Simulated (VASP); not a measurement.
# Input and output of a VASP PBE single-point calculation on CsI (CsCl)

INCAR

```
PREC = Accurate
LWAVE = .FALSE.
NBANDS = 15
LREAL = .FALSE.
ISMEAR = -1
SIGMA = 0.02
LASPH = .TRUE.
LCHARG = .FALSE.
ENCUT = 520
NELM = 120
GGA = PE
NSW = 0
EDIFF = 1E-7
ISIF = 2
IBRION = -1
```

KPOINTS

```
KPOINTS created by Atomic Simulation Environment
0
Gamma
6 6 6
0 0 0
```

KPOINTS_OPT

```
special points
4
Reciprocal
0.0000000000 0.0000000000 0.0000000000 1
0.0000000000 0.5000000000 0.0000000000 1
0.5000000000 0.5000000000 0.0000000000 1
0.5000000000 0.5000000000 0.5000000000 1
```

POSCAR

```
Cs I
 1.0000000000000000
     4.6081396953655354    0.0000000000000000   -0.0000000000000000
     0.0000000000000000    4.6081396953655354   -0.0000000000000000
    -0.0000000000000000   -0.0000000000000000    4.6081396953655354
 Cs  I
   1   1
Cartesian
  0.0000000000000000  0.0000000000000000 -0.0000000000000000
  2.3040698476827677  2.3040698476827677  2.3040698476827677
```

VASP ran with the recommended PBE PAW datasets (16 valence electrons in the cell).

Command

```
mpirun -np 1 vasp_std
```

From OUTCAR

```
k-points           NKPTS =     20   k-points in BZ     NKDIM =     20   number of bands    NBANDS=     15

   NELECT =      16.0000    total number of electrons

   dimension x,y,z NGX =    36 NGY =   36 NGZ =   36
   dimension x,y,z NGXF=    72 NGYF=   72 NGZF=   72

  energy-cutoff  :      520.00
  volume of cell :       97.85
      direct lattice vectors                 reciprocal lattice vectors
     4.608139695  0.000000000  0.000000000     0.217007310  0.000000000  0.000000000
     0.000000000  4.608139695  0.000000000     0.000000000  0.217007310  0.000000000
     0.000000000  0.000000000  4.608139695     0.000000000  0.000000000  0.217007310

 k-points in reciprocal lattice and weights: KPOINTS created by Atomic Simulation Env
   0.00000000  0.00000000  0.00000000       0.005
   0.16666667  0.00000000  0.00000000       0.028
   0.33333333  0.00000000  0.00000000       0.028
   0.50000000  0.00000000  0.00000000       0.014
   0.16666667  0.16666667  0.00000000       0.056
   0.33333333  0.16666667  0.00000000       0.111
   0.50000000  0.16666667  0.00000000       0.056
   0.33333333  0.33333333  0.00000000       0.056
   ...

 E-fermi :   1.0813

 k-point     1 :       0.0000    0.0000    0.0000
  band No.  band energies     occupation
      1     -19.7707      2.00000
      2      -9.9616      2.00000
      3      -6.4746      2.00000
      4      -6.4746      2.00000
      5      -6.4746      2.00000
      6       0.5623      2.00000
      7       0.5623      2.00000
      8       0.5623      2.00000
      9       4.4439      0.00000
     10       4.8749      0.00000
     11       4.8749      0.00000
     12       8.3570      0.00000
     13       8.3570      0.00000
     14       8.3570      0.00000
     15      10.7624      0.00000

 k-point     2 :       0.1667    0.0000    0.0000
  band No.  band energies     occupation
      1     -19.7653      2.00000
      2      -9.9627      2.00000
      3      -6.5129      2.00000
      4      -6.4606      2.00000
      5      -6.4606      2.00000
      6       0.1148      2.00000
      7       0.5292      2.00000
      8       0.5292      2.00000
      9       5.0103      0.00000
     10       5.0372      0.00000
     11       5.4519      0.00000
     12       8.2795      0.00000
     13       8.2795      0.00000
     14       8.4781      0.00000
     15       9.6207      0.00000

 k-point     3 :       0.3333    0.0000    0.0000
  band No.  band energies     occupation
      1     -19.7544      2.00000
      2      -9.9668      2.00000
      3      -6.5791      2.00000
      4      -6.4321      2.00000
      5      -6.4321      2.00000
      6      -0.5621      2.00000
      7       0.4609      2.00000
      8       0.4609      2.00000
      9       5.4823      0.00000
     10       6.1635      0.00000
     11       6.6878      0.00000
     12       8.2048      0.00000
     13       8.3034      0.00000
     14       8.3034      0.00000
     15       8.7777      0.00000

 k-point     4 :       0.5000    0.0000    0.0000
  band No.  band energies     occupation
      1     -19.7489      2.00000
      2      -9.9699      2.00000
      3      -6.6070      2.00000
      4      -6.4177      2.00000
      5      -6.4177      2.00000
      6      -0.8418      2.00000
      7       0.4257      2.00000
      8       0.4257      2.00000
      9       5.8614      0.00000
     10       7.0272      0.00000
     11       7.2626      0.00000
     12       7.4858      0.00000
     13       8.4687      0.00000
     14       8.4687      0.00000
     15       8.9773      0.00000

 k-point     5 :       0.1667    0.1667    0.0000
  band No.  band energies     occupation
      1     -19.7600      2.00000
      2      -9.9538      2.00000
      3      -6.5608      2.00000
      4      -6.4671      2.00000
      5      -6.4478      2.00000
      6       0.0043      2.00000
      7       0.3114      2.00000
      8       0.5183      2.00000
      9       5.3186      0.00000
     10       5.4336      0.00000
     11       5.7625      0.00000
     12       7.7987      0.00000
     13       8.1297      0.00000
     14       8.8907      0.00000
     15       9.9322      0.00000

 k-point     6 :       0.3333    0.1667    0.0000
  band No.  band energies     occupation
      1     -19.7494      2.00000
      2      -9.9377      2.00000
      3      -6.6307      2.00000
      4      -6.4980      2.00000
      5      -6.4219      2.00000
      6      -0.4604      2.00000
      7       0.2492      2.00000
      8       0.4934      2.00000
      9       5.6965      0.00000
     10       6.0525      0.00000
     11       6.8347      0.00000
     12       7.5941      0.00000
     13       8.1037      0.00000
     14       8.5647      0.00000
     15       9.0445      0.00000

 k-point     7 :       0.5000    0.1667    0.0000
  band No.  band energies     occupation
      1     -19.7440      2.00000
      2      -9.9306      2.00000
      3      -6.6537      2.00000
      4      -6.5217      2.00000
      5      -6.4088      2.00000
      6      -0.6817      2.00000
      7       0.2449      2.00000
      8       0.4794      2.00000
      9       5.8586      0.00000
     10       6.5257      0.00000
     11       7.1428      0.00000
     12       7.8862      0.00000
     13       7.8956      0.00000
     14       8.0565      0.00000
     15       9.1212      0.00000

 k-point     8 :       0.3333    0.3333    0.0000
  band No.  band energies     occupation
      1     -19.7392      2.00000
      2      -9.8781      2.00000
      3      -6.7271      2.00000
      4      -6.6306      2.00000
      5      -6.4013      2.00000
      6      -0.3153      2.00000
      7      -0.0468      2.00000
      8       0.5598      2.00000
      9       5.4292      0.00000
     10       5.9596      0.00000
     11       7.0388      0.00000
     12       7.6486      0.00000
     13       7.8220      0.00000
     14       8.3832      0.00000
     15       9.6562      0.00000

 k-point     9 :       0.5000    0.3333    0.0000
  band No.  band energies     occupation
      1     -19.7342      2.00000
      2      -9.8475      2.00000
      3      -6.7538      2.00000
      4      -6.7161      2.00000
      5      -6.3909      2.00000
      6      -0.3557      2.00000
      7      -0.0570      2.00000
      8       0.5937      2.00000
      9       5.2489      0.00000
     10       5.8308      0.00000
     11       7.0416      0.00000
     12       7.0741      0.00000
     13       8.2186      0.00000
     14       9.5960      0.00000
     15       9.9152      0.00000

 k-point    10 :       0.5000    0.5000    0.0000
  band No.  band energies     occupation
      1     -19.7292      2.00000
      2      -9.8034      2.00000
      3      -6.8074      2.00000
      4      -6.8074      2.00000
      5      -6.3819      2.00000
      6      -0.1855      2.00000
      7      -0.1855      2.00000
      8       0.6549      2.00000
      9       4.9011      0.00000
     10       5.5649      0.00000
     11       6.7462      0.00000
     12       6.7462      0.00000
     13      10.0561      0.00000
     14      10.2105      0.00000
     15      10.2194      0.00000

 k-point    11 :       0.1667    0.1667    0.1667
  band No.  band energies     occupation
      1     -19.7548      2.00000
      2      -9.9386      2.00000
      3      -6.5441      2.00000
      4      -6.5441      2.00000
      5      -6.4472      2.00000
      6       0.0214      2.00000
      7       0.2660      2.00000
      8       0.2660      2.00000
      9       5.7976      0.00000
     10       5.8527      0.00000
     11       5.8527      0.00000
     12       7.7032      0.00000
     13       7.7032      0.00000
     14       8.3912      0.00000
     15      10.4304      0.00000

 k-point    12 :       0.3333    0.1667    0.1667
  band No.  band energies     occupation
      1     -19.7444      2.00000
      2      -9.9090      2.00000
      3      -6.6452      2.00000
      4      -6.5103      2.00000
      5      -6.4917      2.00000
      6      -0.3683      2.00000
      7       0.1730      2.00000
      8       0.3097      2.00000
      9       6.0654      0.00000
     10       6.2373      0.00000
     11       6.7771      0.00000
     12       7.6552      0.00000
     13       7.6640      0.00000
     14       7.8591      0.00000
     15       9.7416      0.00000

 k-point    13 :       0.5000    0.1667    0.1667
  band No.  band energies     occupation
      1     -19.7392      2.00000
      2      -9.8947      2.00000
      3      -6.6831      2.00000
      4      -6.5232      2.00000
      5      -6.4931      2.00000
      6      -0.5773      2.00000
      7       0.1253      2.00000
      8       0.3853      2.00000
      9       6.1971      0.00000
     10       6.4259      0.00000
     11       6.4987      0.00000
     12       7.7119      0.00000
     13       8.2535      0.00000
     14       8.4190      0.00000
     15       9.3965      0.00000

 ...

  Total        0.2685384      0.2685384      0.2685384      0.0000000      0.0000000     -0.0000000
  in kB        4.3968348      4.3968348      4.3968348      0.0000000      0.0000000     -0.0000000
  external PRESSURE =       4.3968348 kB  Pullay stress =       0.0000000 kB

 POSITION                                       TOTAL-FORCE (eV/Angst)
 -----------------------------------------------------------------------------------
      0.00000      0.00000      0.00000         0.000000      0.000000      0.000000
      2.30407      2.30407      2.30407         0.000000      0.000000      0.000000
 -----------------------------------------------------------------------------------
    total drift:                               -0.000000      0.000000      0.000000

  FREE ENERGIE OF THE ION-ELECTRON SYSTEM (eV)
  ---------------------------------------------------
  free  energy   TOTEN  =        -5.4373704022 eV

  energy  without entropy=       -5.4373704021  energy(sigma->0) =       -5.43737040
```

| Item | Value |
| --- | --- |
| gap between bands v and c | 3.79 eV |
| least direct gap | 3.88 eV |
| pressure | 0.4 GPa |

Band v is the last that the valence electrons fill when counted band by band, and c is the next.

The run took about 18 s on one core of a shared host (Intel Xeon Platinum 8488C) and held 0.23 GiB at most.
